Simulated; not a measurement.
A crystal relaxed with r2SCAN has space group Pm (No. 6) and a = 5.322 Å, b = 3.263 Å, c = 5.693 Å, β = 90.1°.

| atom | site | x | y | z |
| --- | --- | --- | --- | --- |
| Ga | 1a | 0.0009 | 0.0000 | 0.3274 |
| Ga | 1b | 0.9985 | 0.5000 | 0.8398 |
| Ga | 1b | 0.5035 | 0.5000 | 0.1663 |
| Xx | 1a | 0.5001 | 0.0000 | 0.6645 |
| N | 1a | 0.6327 | 0.0000 | 0.3125 |
| N | 1b | 0.6379 | 0.5000 | 0.8567 |
| N | 1b | 0.1310 | 0.5000 | 0.1679 |
| N | 1a | 0.0953 | 0.0000 | 0.6649 |

With r2SCAN the gap is 1.36 eV and direct, at Γ. The HSE06 gap is direct at Γ: 2.17 eV. Meshes: r2SCAN 6×8×4, HSE06 4×4×4.

Question: Which element is Xx?
A. Al
B. In
C. B
D. Tl

Answer: B. Xx is In: an ordered 8-atom cell of InGa3N4 on the wurtzite lattice (Pm). Ga has 4 N at 1.96–1.99 Å; Ga has 4 N at 1.92–1.99 Å; Ga has 4 N at 1.90–1.98 Å; In has 4 N at 2.10–2.15 Å; N has 3 Ga at 1.96 Å and 1 In at 2.13 Å; N has 2 Ga at 1.90–1.92 Å and 2 In at 2.10 Å; N has 4 Ga at 1.98–1.99 Å; N has 3 Ga at 1.98 Å and 1 In at 2.15 Å.

No spin polarisation and no zero-point or thermal motion; the cell was built from a prototype and may be hypothetical.

No spin-orbit coupling is included; it can move band edges with weight on the heavy atoms by tenths of an eV.

The meshes of the hybrids are coarse, so their gaps aren't converged to the digits shown.

Time and hardware: 6 timed runs behind this (inputs of 8 atoms) needed 14 s to 2.2 min of wall time each (median 61 s), on 4 threads of Arm Neoverse V2. Among them: r2SCAN single point, 21 s; r2SCAN relaxation, 60 s; HSE06 single point, 2.2 min. This isn't a like-for-like benchmark. The hosts were shared, and the program was a development build.
